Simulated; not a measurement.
Level of theory: DFT PBE, scalar-relativistic, plane waves, PAW. Settings: cutoff 420 eV, Γ-centred meshes spaced at most about 0.3 Å⁻¹, and about 0.25 Å⁻¹ or finer for metals (2π included), Gaussian smearing. No spin polarisation.

Temperature and zero-point effects are left out.

Question: Which of these relaxed structures of Na₂Te₂H is the lowest in energy?
1.

Space group C2/c (No. 15). a = 11.930 Å, b = 6.535 Å, c = 6.602 Å, α = 90.00°, β = 94.28°, γ = 90.00°
| atom | site | symmetry | x | y | z |
| --- | --- | --- | --- | --- | --- |
| Na | 8f | 1 | 0.3769 | 0.2398 | 0.3862 |
| Te | 8f | 1 | 0.1344 | 0.2350 | 0.1086 |
| H | 4e | 2 | 0.0000 | 0.3008 | 0.2500 |

2.

Space group I4/mmm (No. 139). a = 4.469 Å, b = 4.469 Å, c = 15.169 Å, α = 90.00°, β = 90.00°, γ = 90.00°
```tsv
atom	site	symmetry	x	y	z
Na	4e	4mm	0.0000	0.0000	0.3445
Te	4e	4mm	0.0000	0.0000	0.1286
H	2a	4/mmm	0.0000	0.0000	0.0000
```

3.

Space group P-1 (No. 2). a = 6.534 Å, b = 6.654 Å, c = 6.888 Å, α = 95.34°, β = 114.33°, γ = 92.20°
```tsv
atom	site	symmetry	x	y	z
Na	2i	1	0.6172	0.3817	0.7513
Na	2i	1	0.8789	0.1013	0.2464
Te	2i	1	0.3738	0.1149	0.2500
Te	2i	1	0.0846	0.4062	0.6919
H	2i	1	0.3636	0.2214	0.0312
```

Answer: 3. The next of these, cell 1, lies 50 meV/atom higher. Counting Na or Te atoms around H (for each partner element, those within 1.25 times its shortest distance or 1.15 times the sum of covalent radii, where it is the nearest in units of that sum or under 1.3): cell 3 has H 1; cell 1 has H 2; cell 2 has H 2. Cell 3 holds Te–Te pairs (shortest 2.84 Å) (bonds between like non-metal atoms; other contacts aren't counted). Origin: cell 1 and cell 2, invented; cell 3, invented, then shaken at random and relaxed again.

These runs have no spin–orbit coupling, which can matter for Te. In I4/mmm an odd number of electrons in the primitive cell allows no gap without spin; a larger cell or a magnetic state could open one. With hydrogen, zero-point motion can shift such differences by 10 meV/atom or more. Cells relaxed within their symmetry can be saddle points. Some structure types and database cells were kept out of the candidates from the start, so a known form may be missing.
